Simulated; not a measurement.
An input:

```yaml
crystal:
  lattice:
    - [14.0, 0.0, 0.0]
    - [0.0, 14.4, 0.0]
    - [0.0, 0.0, 14.8]
  atoms:
    - { symbol: Ir, position: [0.5, 0.5, 0.5], spin: 5.0 }
  symmetry: { detect: false, time_reversal: true }
hamiltonian:
  xc: lda
  pseudopotentials:
    kind: paw
    paw:
      Ir: "pseudopotentials/Ir.paw"
basis:
  ecutwfc: 420
  fft_grid_basis: typed
kpoints:
  mp_grid: { grid: [1, 1, 1], shift: [0, 0, 0] }
magnetization:
  spin_polarized: true
scf:
  occupations: { method: fermi_dirac, width: 0.01 }
```

and its output:

```
Warning: the record states the generating functional pbe (its physics header spells it `PBE`), which answers neither for hamiltonian.xc's functional nor for the lda family's — results may be inconsistent (PPs are generated against a specific XC)
Warning: where an SCF of this run starts from atoms to list the orders of its open shells, Ir (site 0, from 0) starts with 3.00 μB on its 5d shell, in the place of the 5.00 μB that the deck gives it: its open shells can hold no more by Hund's first rule. To start from spheres of the given moment, type scf.initial_density.shell_occupations: []
Engine: dft, x86_64-unknown-linux-gnu
Pseudopotentials: kind: paw
Pseudopotential: Ir, paw, valence charge 17, recommended cutoff 420 eV (normal) 
Functional definition: SPW92
  exchange = slater_x
  correlation = pw_c
Crystal: 1 atoms, lattice volume = 2983.680 Å³
Basis set: ecut = 420 eV, 58327 PW (Γ)
Bands: 15, of which v1, the nominal top of the filled ones, is band 9 counted from 1 (8 counted from 0)
Symmetry: 1 space group operations
k-points: 1
Non-local potential: Ir, projectors of the file, l = 0: 3, l = 1: 2, l = 2: 2, l = 3: 1
PAW form: soft (Blöchl's): semilocal exchange-correlation on the pseudo side does not see the compensation charge
PAW frozen core: Ir, regenerated for the run's functional, and the local potential with it (the file was generated under x = pbe(κ = 0.804, μ = 0.2195149727645171), c = pbe(β = 0.06672455060314922))
PAW one-centre angular grid: Ir, 590 points (default); XC on 64 Gauss nodes
Initial density: superposition of atomic densities (neutral atoms: chi_scale 0, normalization atom)
Starting moments: Σ|m| = 5 μB on 1 of 1 site
Initial wavefunctions: pseudopotential atomic-orbital guess
Functional: x = slater, c = lda
iter 1 solved again at ethr=9.69e-4 eV; its pass at ethr=3.10e-3 eV (dr2=1.65e-1 eV) is discarded
SCF iter   1: F=—  HF=-11653.901755 eV  |F-HF|=—  |Δ(HF+E_count)|=         —  Δρ=1.43e-3 (↑4.42e-4 ↓1.43e-3)  dr2=1.66e-1  dr2_m=7.87e-3  M=3.000 μB ∫|m|=3.005 μB  β_m=0.30  ethr=9.69e-4  ⟨swp⟩=1.0  Hψ=247  notcnv=0
Mixer restart at iter 1: flushing history
SCF iter   2: F=—  HF=-11653.948101 eV  |F-HF|=—  |Δ(HF+E_count)|=   4.63e-2  Δρ=8.76e-4 (↑2.63e-4 ↓8.76e-4)  dr2=4.04e-2  dr2_m=6.60e-3  M=3.000 μB ∫|m|=3.005 μB  β_m=0.45  ethr=9.69e-4  ⟨swp⟩=2.0  Hψ=42  notcnv=0
SCF iter   3: F=—  HF=-11653.987657 eV  |F-HF|=—  |Δ(HF+E_count)|=   3.96e-2  Δρ=5.22e-4 (↑3.12e-4 ↓5.22e-4)  dr2=5.26e-3  dr2_m=4.41e-3  M=3.000 μB ∫|m|=3.004 μB  β_m=0.72  ethr=2.37e-4  ⟨swp⟩=3.0  Hψ=65  notcnv=0  defer=1
SCF iter   4: F=—  HF=-11654.006594 eV  |F-HF|=—  |Δ(HF+E_count)|=   1.89e-2  Δρ=8.20e-4 (↑1.09e-4 ↓8.20e-4)  dr2=2.41e-2  dr2_m=4.64e-3  M=3.000 μB ∫|m|=3.004 μB  β_m=0.38  ethr=3.09e-5  ⟨swp⟩=4.5  Hψ=86  notcnv=0  defer=2  recentre
SCF iter   5: F=—  HF=-11654.004865 eV  |F-HF|=—  |Δ(HF+E_count)|=   1.73e-3  Δρ=2.84e-4 (↑1.90e-4 ↓2.84e-4)  dr2=1.46e-3  dr2_m=1.30e-3  M=3.000 μB ∫|m|=3.004 μB  β_m=0.46  ethr=3.09e-5  ⟨swp⟩=2.5  Hψ=53  notcnv=0  defer=2
SCF iter   6: F=—  HF=-11654.058046 eV  |F-HF|=—  |Δ(HF+E_count)|=         —  Δρ=5.64e-3 (↑2.25e-5 ↓5.64e-3)  dr2=2.11e-1  dr2_m=2.18e-1  M=3.000 μB ∫|m|=3.004 μB  β_m=0.46  ethr=8.59e-6  ⟨swp⟩=4.0  Hψ=63  notcnv=0  defer=2
...
SCF iter  39: F=-11654.102832 eV  HF=-11654.102832 eV  |F-HF|=1.53e-10  |Δ(HF+E_count)|=   4.85e-9  Δρ=3.25e-7 (↑2.71e-8 ↓3.25e-7)  dr2=2.28e-9  dr2_m=7.76e-10  M=3.000 μB ∫|m|=3.004 μB  β_m=0.29  ethr=8.94e-12  ⟨swp⟩=3.0  Hψ=61  notcnv=0  defer=2
SCF iter  40: F=-11654.102832 eV  HF=-11654.102832 eV  |F-HF|=2.52e-8  |Δ(HF+E_count)|=   7.51e-9  Δρ=1.30e-6 (↑2.76e-8 ↓1.30e-6)  dr2=4.07e-8  dr2_m=1.18e-8  M=3.000 μB ∫|m|=3.004 μB  β_m=0.41  ethr=8.94e-12  ⟨swp⟩=1.0  Hψ=99  notcnv=0
SCF iter  41: F=-11654.102832 eV  HF=-11654.102832 eV  |F-HF|=2.55e-10  |Δ(HF+E_count)|=   9.67e-9  Δρ=2.61e-7 (↑3.12e-8 ↓2.61e-7)  dr2=9.10e-10  dr2_m=5.55e-10  M=3.000 μB ∫|m|=3.004 μB  β_m=0.55  ethr=8.94e-12  ⟨swp⟩=3.5  Hψ=79  notcnv=0
SCF iter  42: F=-11654.102832 eV  HF=-11654.102832 eV  |F-HF|=2.90e-8  |Δ(HF+E_count)|=   2.12e-8  Δρ=1.39e-6 (↑2.26e-8 ↓1.39e-6)  dr2=4.58e-8  dr2_m=1.35e-8  M=3.000 μB ∫|m|=3.004 μB  ethr=5.35e-12  ⟨swp⟩=1.0  Hψ=106  notcnv=0
Mixer restart at iter 42: flushing history
iteration 42: the SCF's residuals had fallen too slowly under its mixing. It goes on by minimising its free energy, and can end on another state than longer mixing would; under `scf.algorithm: density_mixing` no SCF does so, but by `scf.convergence.dm_fallback`
SCF iter  43: F=—  HF=-11654.102832 eV  |F-HF|=—  |Δ(HF+E_count)|=   3.06e-9  Δρ=1.60e-6 (↑9.80e-8 ↓1.60e-6)  dr2=8.34e-8  dr2_m=1.64e-8  M=3.000 μB ∫|m|=3.004 μB  ethr=5.35e-12  ⟨swp⟩=10.5  Hψ=211  notcnv=0
SCF iter  44: F=-11654.102832 eV  HF=-11654.102832 eV  |F-HF|=5.17e-10  |Δ(HF+E_count)|=   3.66e-9  Δρ=2.75e-7 (↑3.70e-8 ↓2.75e-7)  dr2=1.89e-9  dr2_m=5.36e-10  M=3.000 μB ∫|m|=3.004 μB  ethr=5.35e-12  ⟨swp⟩=1.0  Hψ=81  notcnv=0
SCF iter  45: F=-11654.102832 eV  HF=-11654.102832 eV  |F-HF|=5.09e-10  |Δ(HF+E_count)|=  1.82e-12  Δρ=2.75e-7 (↑3.70e-8 ↓2.75e-7)  dr2=1.89e-9  dr2_m=5.36e-10  M=3.000 μB ∫|m|=3.004 μB  ethr=5.35e-12  ⟨swp⟩=1.0  Hψ=81  notcnv=0
SCF 1 converged in 45 iterations: F = -11654.102832 eV  dr2 = 1.89e-9
iteration 45: the least curvature of the free energy that was read at this close is 0.001 (0.139 in the run's own bands): near zero (its residual is 0.003), and the free energy falls along no way that was tried (none was if the reading's last walks met no value under 0.05)
at 4 of the mixer's solves, the last at iteration 40, it left a direction of its history that read negative out of its fit and stepped the other way along it
SCF converged after 45 iterations
Stability not told: the SCF's own minimisation came to no verdict on its close, and a probe of this close did not settle it; the lowest value that the minimisation read is 5.9e-2 (residual 1.7e-2): no lower mode is shown, and none is ruled out
Magnetization: 3.0000 μB (10.0000 up, 7.0000 down)
Absolute magnetization: 3.0039 μB (∫|ρ↑−ρ↓|, with the PAW one-centre terms)
Spin contamination: 0.0023 ħ² per cell (⟨S²⟩ above its minimum at these occupations)
Per-site moments (μB) at R_I (Å): [(3.0000034566303833, 5.775)]
Free energy (F): -11654.102832 eV
Harris-Foulkes:  -11654.102832 eV  (|F-HF|=5.09e-10)
Internal energy: -11654.090079 eV  (E = F + TS)
E sigma→0 (E₀):  -11654.096456 eV
Entropy (-TS):   -0.012753 eV (-12.753 meV/atom)
Fermi energy:    -5.390730 eV
--- Per-component energies (eV) ---
  E_band       = -569.083875
  E_kinetic    = 617.715833
  E_local      = -4728.275607  (includes V_loc(G=0)·N_el)
  E_nonlocal   = 86.379910
  E_hartree    = 1992.351284
  E_xc         = -257.589794
  E_vxc        = -288.486857  (∫ρ·V_xc dr)
  E_paw        = -8955.320142  (= ΣΔE_a)
  E_vpaw       = -241.120621  (= ΣTr[D̂ρ^β])
  E_aug_tail   = 0.000051  (compensation charges beyond the density's cutoff)
  E_ewald      = -409.763215
  E_core_change = 0.411602  (= ΣΔE_core)
  E_smearing   = -0.012753  (= −TS)
  E_closure    = 0.000000  (closes the sum)
  Σ components = -11654.102832   (vs F -11654.102832, Δ=0.00e0)
--- Band table (eV) ---
  k-point 0 ↑: bands = ["-96.9586", "-53.8831", "-53.8527", "-53.8527", "-7.1549", "-7.1548", "-6.7539", "-6.5384", "-6.5383", "-6.3917", "-1.2315", "-1.2310", "-1.1516", "0.0068", "0.7078"]
  k-point 0 ↓: bands = ["-95.9242", "-52.5864", "-52.5819", "-52.5819", "-5.4687", "-5.4687", "-5.3978", "-5.3837", "-5.2075", "-5.2074", "-0.7519", "-0.7390", "-0.7378", "0.0332", "0.7156"]
```

The run behind this needed 61 s of wall time on 2 threads (processor not recorded). The program was a development build.
